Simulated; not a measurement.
**CrSe2 (CdI2-type structure)**

Method: PBEsol, scalar-relativistic; collinear spin; PAW, 420 eV, Γ-centred 10×10×6 mesh, 0.05 eV Gaussian smearing. The datasets are the program's generated set soft_2.

```cif
data_structure
_symmetry_space_group_name_H-M 'P-3m1'
_symmetry_Int_Tables_number 164
_cell_length_a 3.4454
_cell_length_b 3.4454
_cell_length_c 5.5665
_cell_angle_alpha 90.000
_cell_angle_beta 90.000
_cell_angle_gamma 120.000
_cell_volume 57.22
loop_
_atom_site_label
_atom_site_type_symbol
_atom_site_symmetry_multiplicity
_atom_site_Wyckoff_symbol
_atom_site_fract_x
_atom_site_fract_y
_atom_site_fract_z
_atom_site_occupancy
Cr1 Cr 1 a 0.00000 0.00000 0.00000 1
Se1 Se 2 d 0.33333 0.66667 0.25847 1
```

The start was a prototype's sites filled with these elements, not a measured cell.

Magnetic state: ferromagnetic, site spin moments Cr 2.30; Se -0.14 μB.

Which orbitals carry the states at the Fermi level, and how many states are there?

Within 0.1 eV of it: Cr 3d 52 %, Se 4p 46 % (shares among the projected shells). The density of states at the Fermi level is about 1.7 states/eV per cell, averaged over 0.3 eV.

Density of states (tetrahedra, averaged over 0.4 eV; states/eV per cell of 3 atoms; energy in eV from the Fermi level):

| E (eV) | DOS |
| --- | --- |
| -6.05 | 0.06 |
| -5.65 | 0.86 |
| -5.25 | 1.75 |
| -4.85 | 2.97 |
| -4.45 | 1.79 |
| -4.05 | 1.49 |
| -3.65 | 1.71 |
| -3.25 | 2.83 |
| -2.85 | 3.76 |
| -2.45 | 3.43 |
| -2.05 | 3.04 |
| -1.65 | 2.69 |
| -1.25 | 2.18 |
| -0.85 | 2.85 |
| -0.45 | 2.31 |
| -0.05 | 1.88 |
| 0.35 | 1.19 |
| 0.75 | 1.41 |
| 1.15 | 1.54 |
| 1.55 | 1.63 |
| 1.95 | 4.57 |
| 2.35 | 2.62 |
| 2.75 | 2.61 |
| 3.15 | 1.85 |
| 3.55 | 1.61 |
| 3.95 | 0.39 |
| 4.35 | 0.00 |
| 4.75 | 0.00 |
| 5.15 | 0.05 |
| 5.55 | 0.33 |
| 5.95 | 0.74 |

The run wasn't fully tested for a lower electronic state. Site moments are of spin, integrated over atomic spheres. The structure is layered, and this functional has no dispersion term, so the layers' spacing is poorly fixed, often too long, and so is what hangs on it. No antiparallel order was tried.

Run time: the run behind this (3 atoms in its input, 2 SCF iterations) took 23 s of wall time on 4 threads (processor not recorded). Launch command: `dft run input.yaml --threads 4 --pin off --max-ram 4096MiB --backend cpu --events-out ev --progress --plain --runs-dir out`. The program was a development build.
